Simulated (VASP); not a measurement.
# Ta: free atom by spin multiplicity

Ta, atom in box, 1 atom in the cell. PBEsol, fixed spin multiplicity; PAW potentials Ta_pv (PBE set).

Vacuum (Å): 15.

## Input

INCAR.step1:
```
SYSTEM = Ta
  PREC = Accurate
  ENCUT = 700
  EDIFF = 1E-5
  NELM = 70
  ALGO = All
  ISMEAR = 0
  SIGMA = 0.002
  LREAL = .False.
  LASPH = .True.
  LMAXMIX = 4
  LORBIT = 11
  LWAVE = .False.
  LCHARG = .False.
  GGA = PS
  ISYM = 0
  ISPIN = 2
  NBANDS = 16
  NUPDOWN = 1
  MAGMOM = 1
```

INCAR.step2, as INCAR.step1 but for:
```
- NUPDOWN = 1
- MAGMOM = 1
+ NUPDOWN = 3
+ MAGMOM = 3
```

INCAR.step3 changes the same tags again: MAGMOM = 5; NUPDOWN = 5.

KPOINTS:
```
k-points
0
Gamma
  1 1 1
```

POSCAR:
```
Ta
1.0
   15.0000000000      0.0000000000      0.0000000000
    0.0000000000     15.3000000000      0.0000000000
    0.0000000000      0.0000000000     15.6000000000
Ta
1
Direct
    0.5000000000      0.5000000000      0.5000000000
```

Commands (each step's output is kept before the next begins):
```
cat potpaw_PBE.64/Ta_pv/POTCAR > POTCAR
cp INCAR.step1 INCAR
mpirun -np 4 vasp_gam > vasp.out
rm WAVECAR CHG
cp INCAR.step2 INCAR
mpirun -np 4 vasp_gam > vasp.out
rm WAVECAR CHG
cp INCAR.step3 INCAR
mpirun -np 4 vasp_gam > vasp.out
```

## Result

- Unpaired electrons plus one, at the lowest energy: 4
- Energy of the lowest multiplicity (eV, against VASP's reference atom): -3.62

Energy by multiplicity:

| Unpaired electrons plus one | Energy (eV) | Whole occupations |
|---|---|---|
| 2 | 0.470 | yes |
| 4 | 0.000 | yes |
| 6 | 0.372 | no |

Limits: A fixed number of unpaired electrons doesn't make a pure spin state.

VASP 6.6.1 took 1040 s on 4 cores (Intel Xeon 6975P-C (Granite Rapids)), a shared host.
